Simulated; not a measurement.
# A trial form of AlFeC₆N₆

Level of theory: DFT PBE, scalar-relativistic, plane waves, PAW. Cutoff 420 eV, Gaussian smearing, Γ-centred meshes. Cell and atoms relax first on a coarse mesh and then on a converged one. In between, the cell is made exact in the group found at 0.06 Å. The steps can't lower the symmetry of their start. Collinear spin, starting moments Fe 4.0 μB.

Recipe of this trial structure of AlFeC₆N₆: cyanide-bridged rock-salt net of two metals, 0 guest cations a cell (Fm-3m, No. 225). Lengths were set from tabulated atomic sizes, so they are only a guess.

```cif
data_structure
_symmetry_space_group_name_H-M 'P 1'
_symmetry_Int_Tables_number 1
_cell_length_a 7.1771
_cell_length_b 7.1771
_cell_length_c 7.1771
_cell_angle_alpha 60.000
_cell_angle_beta 60.000
_cell_angle_gamma 60.000
_cell_volume 261.42
loop_
_atom_site_label
_atom_site_type_symbol
_atom_site_fract_x
_atom_site_fract_y
_atom_site_fract_z
_atom_site_occupancy
Al1 Al 0.00000 0.00000 0.00000 1
Fe1 Fe 0.50000 0.50000 0.50000 1
C1 C 0.81527 0.18473 0.18473 1
C2 C 0.18473 0.81527 0.18473 1
C3 C 0.18473 0.18473 0.81527 1
C4 C 0.18473 0.81527 0.81527 1
C5 C 0.81527 0.18473 0.81527 1
C6 C 0.81527 0.81527 0.18473 1
N1 N 0.70000 0.30000 0.30000 1
N2 N 0.30000 0.70000 0.30000 1
N3 N 0.30000 0.30000 0.70000 1
N4 N 0.30000 0.70000 0.70000 1
N5 N 0.70000 0.30000 0.70000 1
N6 N 0.70000 0.70000 0.30000 1
```

The zero of energy is the elements' standard structures at the same level (N₂ as a molecule); no fitted shifts are applied.

Question: Where does the relaxation end?

Answer: The symmetry stays Fm-3m (No. 225). The volume per atom grows by 15.9 %, from 18.7 to 21.7 Å³. The shortest distance stays 1.17 Å (C–N). The energy falls by about 0.14 eV/atom (the start's value is from the coarse mesh). Conventional cell: a = 10.663 Å. Around Al lie 6 C at 2.09 Å; Fe has 6 N at 2.07 Å; around C lie 1 N at 1.17 Å and 1 Al at 2.09 Å; N is surrounded by 1 C at 1.17 Å and 1 Fe at 2.07 Å.

```
Al Fe C N
1.0
     0.00000    5.33157    5.33157
     5.33157    0.00000    5.33157
     5.33157    5.33157    0.00000
Al Fe C N
1 1 6 6
Direct
  0.00000 0.00000 0.00000
  0.50000 0.50000 0.50000
  0.80387 0.19613 0.19613
  0.19613 0.80387 0.19613
  0.19613 0.19613 0.80387
  0.19613 0.80387 0.80387
  0.80387 0.19613 0.80387
  0.80387 0.80387 0.19613
  0.69455 0.30545 0.30545
  0.30545 0.69455 0.30545
  0.30545 0.30545 0.69455
  0.30545 0.69455 0.69455
  0.69455 0.30545 0.69455
  0.69455 0.69455 0.30545
```

Question: How does it come out in energy, and is it a metal?

Answer: The energy over the elements is +0.377 eV/atom, the gap on the 6×6×6 mesh of the 14-atom cell is 0.57 eV and the net moment per atom is 0.36 μB. The moment by site is Fe 3.9 μB.

The separate elements lie lower, so it is unstable against them.

The last run used collinear spin and Gaussian smearing of 0.02 eV. Kohn–Sham gaps at this level usually fall short of measured ones. The reference form of C is held partly by dispersion forces, which this level lacks. Another magnetic order may lie lower. Symmetry constrained the relaxation, so the result can be a saddle point. In all, the 3 runs took 3.7 min on 1 thread of Intel(R) Xeon(R) Platinum 8488C (Sapphire Rapids), on a shared host. Site moments count only spheres around the atoms; the net moment includes the space between them.
